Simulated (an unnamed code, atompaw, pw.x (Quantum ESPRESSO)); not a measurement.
Equation-of-state test of one PAW (atompaw) potential (N (Z = 7))

N (Z = 7), PAW, made with atompaw 4.2.0.5 (LDA (PW92), scalar-relativistic). Core [He], reference 2s2 2p3. Waves: 2s (bound): rc 1.10 bohr; 2s channel at 0.75 Ry: rc 1.10 bohr; 2p (bound): rc 2.20 bohr; 2p channel at 1.98 Ry: rc 2.20 bohr. Local part: troulliermartins scheme with l = 2 at 0.5 Ry, radius 1.85 bohr. Core correction: smooth core density matched at 2.05 bohr. Augmentation charge: besselshape compensation charge, radius 1.95 bohr; PAW radius 2.20 bohr; waves and projectors: custom rrkj gramschmidtortho.

Crystal test: fcc N in pw.x 7.5, no spin, 18³ k-points, Fermi–Dirac smearing 0.01 Ry, cutoffs 40/400 Ry. The lattice is a test structure that the element need not adopt, and mesh and smearing are coarse. Spin polarisation is left out.

pw.x input:

```
&control
  calculation='scf', prefix='x', pseudo_dir='./', outdir='./tmp', tstress=.true., disk_io='none'
/
&system
  ibrav=0, nat=1, ntyp=1, ecutwfc=40, ecutrho=400, nbnd=9,
  occupations='smearing', smearing='fd', degauss=0.01
/
&electrons
  conv_thr=1e-09, mixing_beta=0.4, electron_maxstep=70
/
ATOMIC_SPECIES
N 1.0 N.UPF
CELL_PARAMETERS angstrom
  0.00000000 1.52326687 1.52326687
  1.52326687 0.00000000 1.52326687
  1.52326687 1.52326687 0.00000000
ATOMIC_POSITIONS crystal
N 0.0000 0.0000 0.0000
K_POINTS automatic
18 18 18 0 0 0
```

```bash
pw.x < N.scf.in > N.scf.out
```

Task: How does the run end?

Result: It converges; the pressure is -2.20 GPa against -0.19 GPa from all-electron LAPW. The largest radius (2.20 bohr) exceeds half the bond length (2.04 bohr), so the spheres overlap, which is one possible source of error among others. The log shows:

```
     number of Kohn-Sham states=            9
     kinetic-energy cutoff     =      40.0000  Ry
     charge density cutoff     =     400.0000  Ry
     scf convergence threshold =      1.0E-09
     Exchange-correlation= SLA PW NOGX NOGC
     number of k points=   195  Fermi-Dirac smearing, width (Ry)=  0.0100
     iteration #  1     ecut=    40.00 Ry     beta= 0.40
     total energy              =     -27.12145904 Ry
     estimated scf accuracy    <       0.00023563 Ry
     iteration #  2     ecut=    40.00 Ry     beta= 0.40
     total energy              =     -27.12153259 Ry
     estimated scf accuracy    <       0.00003974 Ry
     iteration #  3     ecut=    40.00 Ry     beta= 0.40
     total energy              =     -27.12156461 Ry
     estimated scf accuracy    <       0.00000952 Ry
     iteration #  4     ecut=    40.00 Ry     beta= 0.40
     total energy              =     -27.12156542 Ry
     estimated scf accuracy    <          6.3E-09 Ry
     iteration #  5     ecut=    40.00 Ry     beta= 0.40
     total energy              =     -27.12156543 Ry
     estimated scf accuracy    <          3.6E-09 Ry
     iteration #  6     ecut=    40.00 Ry     beta= 0.40
     total energy              =     -27.12156543 Ry
     estimated scf accuracy    <          4.0E-09 Ry
     iteration #  7     ecut=    40.00 Ry     beta= 0.40
     the Fermi energy is     9.1245 ev
!    total energy              =     -27.12156544 Ry
     estimated scf accuracy    <          8.6E-12 Ry
     smearing contrib. (-TS)   =      -0.00292210 Ry
     The total energy is F=E-TS. E is the sum of the following terms:
     one-electron contribution =       3.75687139 Ry
     hartree contribution      =       1.63305551 Ry
     xc contribution           =      -4.64706916 Ry
     ewald contribution        =     -19.90954911 Ry
     one-center paw contrib.   =      -7.95195195 Ry
     convergence has been achieved in   7 iterations
          total   stress  (Ry/bohr**3)                   (kbar)     P=      -21.98
     Message from routine punch:
     Nothing written, as per user request (disk_io='none')
```

Time and hardware: one of the runs behind this, made with atompaw, needed 0.82 s of wall time on one thread of AMD EPYC 9R45. Command: `atompaw < N.input > N.log`. The host was shared with other jobs.
